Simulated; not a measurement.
How far is this Sc₃W from the hull?

These are results of an electronic-structure code, DFT PBE, scalar-relativistic, plane waves, PAW, not measurements. Settings: cutoff 420 eV, Γ-centred meshes spaced at most about 0.3 Å⁻¹, and about 0.25 Å⁻¹ or finer for metals (2π included), Gaussian smearing. Spin is collinear.

Energies over the elements count from the elements' standard structures at the same level, with no fitted energy shifts.

Temperature and zero-point effects are left out. Spin–orbit coupling, which can matter for W, is left out. Another magnetic order may lie lower.

The competitors are the elements and 1 reference phase of this chemical system (from databases or known types: Sc2W), relaxed at the same level; other known phases may be missing.

The candidate was reached from: Zn3Ag type (P-6m2).

```xyz
4
Lattice="3.0955 0.0000 0.0000 -1.5477 2.6808 0.0000 0.0000 0.0000 10.2208" Properties=species:S:1:pos:R:3 pbc="T T T"
Sc    0.0000    1.7872    2.3526
Sc    0.0000    1.7872    7.8681
Sc    1.5477    0.8936    5.1104
W     1.5477    0.8936    0.0000
```

Task: Where does it stand against these competitors?

Result: Not stable. Its formation energy is 0.285 eV/atom. The lowest competing mixture at this composition is this:

```tsv
phase	space group	source	share of atoms	ΔE_f (eV/atom)
Sc	-	element	0.7500	0.000
W	-	element	0.2500	0.000
```

The mixture lies at 0.000 eV/atom, and the candidate lies 0.28 eV/atom above it (0.29 eV/atom from unrounded values). The candidate matches no cell in the subsets of the Crystallography Open Database and the Materials Project at hand. The margin is far too high for a likely synthesis. It carries parallel moments up to 0.3 μB.
